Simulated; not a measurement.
Equation of state of copper, simple cubic

Level of theory: DFT, r2SCAN, plane waves (500 eV) with PAW, scalar-relativistic. The PAW files were generated under PBE, with cores re-solved for the functional.

The cell is scaled uniformly from the relaxed one, with fractional coordinates and shape fixed. Energies are extrapolated to zero smearing, pressures are those at the given smearing. Magnetic state: spin not included.

```csv
V (Å³/atom),E − E₀ (meV/atom),P (GPa)
11.701,90.6,20.77
12.233,36.7,12.12
12.765,8.3,5.33
13.297,0.0,-0.01
13.829,7.5,-4.21
14.360,27.4,-7.51
14.892,57.0,-10.09
```

(1) Fit a third-order Birch-Murnaghan equation.

Results:

(1) V₀ = 13.29 Å³/atom, B₀ = 119 GPa, B₀′ = 5.0.

Run times: 7 timed runs behind this (r2SCAN equation of state) took 3.6 to 6.7 s of wall time each (median 5.1 s), on one thread of Intel Xeon Platinum 8259CL (Skylake/Cascade Lake). Shared hosts; development build.
